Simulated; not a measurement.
CsH built on the rocksalt prototype (r2SCAN geometry), in the program:

```cif
data_structure
_symmetry_space_group_name_H-M 'P 1'
_symmetry_Int_Tables_number 1
_cell_length_a 4.5103
_cell_length_b 4.5103
_cell_length_c 4.5103
_cell_angle_alpha 60.000
_cell_angle_beta 60.000
_cell_angle_gamma 60.000
_cell_volume 64.88
loop_
_atom_site_label
_atom_site_type_symbol
_atom_site_fract_x
_atom_site_fract_y
_atom_site_fract_z
_atom_site_occupancy
Cs1 Cs 0.00000 0.00000 0.00000 1
H1 H 0.50000 0.50000 0.50000 1
```

G0W0@PBE with 244 empty bands, a screening cutoff of 140 eV and a 4×4×4 mesh (PAW, contour deformation) gives 4.191 eV over the mesh points, from a PBE gap of 2.330 eV; it sums over 249 bands with 259 plane waves in the screening and a wave cutoff of 420 eV. No extrapolation in bands, cutoff or mesh was made for G0W0. No spin polarisation and no zero-point or thermal motion.

Q: Estimate the gap with frequency model Godby-Needs pole.

A: 4.321 eV (+0.130 eV), from a Kohn-Sham gap of 2.330 eV.

Q: Estimate the gap with starting point LDA.

A: 4.000 eV (-0.191 eV), from a Kohn-Sham gap of 1.951 eV.

Q: Estimate the gap with empty bands 448, screening cutoff 210 eV.

A: 4.229 eV (+0.038 eV), from a Kohn-Sham gap of 2.330 eV.

Spin-orbit coupling is left out.

Cost: 4 timed runs behind this (inputs of 2 atoms) took 65 s to 5.1 min of wall time each, on 2 threads (processor not recorded). Launch command: `dft run input.yaml --threads 2 --pin off --max-ram 3686MiB --backend cpu --events-out ev --progress --plain --runs-dir out`. The program was a development build.
